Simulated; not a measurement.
CsH (rocksalt), relaxed with r2SCAN, was run under altered settings. All numbers are computed, without spin polarisation but where a row says otherwise.

```xyz
2
Lattice="0.0000 3.1893 3.1893 3.1893 0.0000 3.1893 3.1893 3.1893 0.0000" Properties=species:S:1:pos:R:3 pbc="T T T"
Cs    0.0000    0.0000    0.0000
H     3.1893    3.1893    3.1893
```

The base run's other keys:
```yaml
kpoints:
  mp_grid: { grid: [4, 4, 4] }
hamiltonian:
  xc: hse06
scf:
  occupations: { method: fixed }
  n_extra_bands: 4
```

It takes 10 iterations with 1243 plane waves at 420 eV and 8 k points, and leaves a mean stress of +0.13 GPa. The gap over this mesh is 3.260 eV.

Outcomes, with energy and stress as changes against the base:
```
                                  setting    outcome  ΔF (meV/atom)  Δ mean stress (GPa)  gap on the mesh (eV)  iterations
                  hamiltonian.xc: lc_wpbe  converged              –                 -0.1                 8.228          12
PBE hybrid, exx coeff 0.75, omega 0.5 1/Å  converged              –                 -0.3                 3.553          13
PBE hybrid, exx coeff 0.15, omega 0.5 1/Å  converged              –                  0.0                 2.567           9
                scf.exx.max_outer_iter: 1    refused              –                    –                     –           –
          kpoints.mp_grid.grid: [3, 3, 3]  converged           -4.7                 -0.1                 4.423           9
 magnetization.initial_magnetization: 0.5    refused              –                    –                     –           –
```
A dash marks a value that wasn't obtained or can't be compared. Stress is positive in compression.

- hamiltonian.xc: lc_wpbe. The mean stress moves by -0.1 GPa and the gap on the mesh by +4.967 eV (to 8.228). It's another functional on the same cell, so totals aren't comparable.
- PBE hybrid, exx coeff 0.75, omega 0.5 1/Å. That is 75 % exact exchange, screened with ω = 0.5 1/Å, against HSE06's 25 % screened at 0.208 1/Å. The mean stress moves by -0.3 GPa and the gap on the mesh by +0.292 eV (to 3.553). Totals of different functionals aren't comparable.
- PBE hybrid, exx coeff 0.15, omega 0.5 1/Å. That is 15 % exact exchange, screened with ω = 0.5 1/Å, against HSE06's 25 % screened at 0.208 1/Å. The mean stress moves by 0.0 GPa and the gap on the mesh by -0.694 eV (to 2.567). Totals of different functionals aren't comparable.
- scf.exx.max_outer_iter: 1. The program doesn't start. Error: invalid value for `scf.exx.max_outer_iter`: an exchange loop that starts behind the semilocal warm-up accepts no state before cycle 2, and this deck runs one: type 2 or more, or drop the key
- kpoints.mp_grid.grid: [3, 3, 3]. The free energy moves by -4.7 meV an atom, the mean stress by -0.1 GPa and the gap on the mesh by +1.163 eV (to 4.423). The gap changes mostly because other points are sampled; a mesh that misses a band edge overestimates it. The mesh is too coarse.
- magnetization.initial_magnetization: 0.5. It is rejected at once. Error: inconsistent input (scf.occupations.method, magnetization): a σ = 0 step fill (method: fixed, or a smearing width below the step floor) with no hard lock on the total moment puts the same N_el/2 bands in each spin channel, which gives a total moment of zero, but the starting moments sum to +0.5000 μB […]

Spin-orbit coupling is left out.

The stress of a hybrid is loosely converged in these runs.

The meshes of the hybrids are coarse, so their gaps aren't converged to the digits shown.
